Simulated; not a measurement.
MgBe3: before and after

The calculation used DFT PBE, scalar-relativistic, plane waves, PAW. All cells share a 420 eV cutoff and Γ-centred k meshes spaced at most 0.3 Å⁻¹ (0.19 for metals, 2π included).

The start was the ReO3 type (Pm-3m, No. 221), relaxed within its symmetry. A cell of 8 atoms (2 times the primitive one) was then disturbed at random, relaxed without symmetry and relaxed once more on a fine mesh. For metals, differences of a few meV/atom aren't resolved.

Before:

```cif
data_structure
_symmetry_space_group_name_H-M 'Pm-3m'
_symmetry_Int_Tables_number 221
_cell_length_a 4.7367
_cell_length_b 4.7367
_cell_length_c 4.7367
_cell_angle_alpha 90.000
_cell_angle_beta 90.000
_cell_angle_gamma 90.000
_cell_volume 106.28
loop_
_atom_site_label
_atom_site_type_symbol
_atom_site_symmetry_multiplicity
_atom_site_Wyckoff_symbol
_atom_site_fract_x
_atom_site_fract_y
_atom_site_fract_z
_atom_site_occupancy
Mg1 Mg 1 a 0.00000 0.00000 0.00000 1
Be1 Be 3 d 0.50000 0.00000 0.00000 1
```

After:

Space group R-3m:H (No. 166). a = 3.651 Å, b = 3.651 Å, c = 12.887 Å, α = 90.00°, β = 90.00°, γ = 120.00°
```csv
atom,site,symmetry,x,y,z
Mg,3a,-3m,0.0000,0.0000,0.0000
Be,6c,3m,0.3333,0.6667,0.8548
Be,3b,-3m,0.6667,0.3333,0.8333
```

Question: Is this a distortion of the same structure or a reconstruction, and what lowers the energy?

Answer: A reconstruction, from Pm-3m (No. 221) to R-3m (No. 166). Each Be has on average 4.7 Mg contacts in place of 2, longer on average (2.37 → 2.84 Å); Be–Be bonds form, at 2.13 Å.

Question: What does it gain?

Answer: 1833 meV/atom, with the volume going from 26.57 to 12.40 Å³/atom. Against the elements the energy goes from 1.98 to 0.15 eV/atom, so the compound stays hypothetical.

Cost: 4 runs of about 15 core-minutes in all, on Intel Xeon Platinum 8488C (Sapphire Rapids) (shared hosts).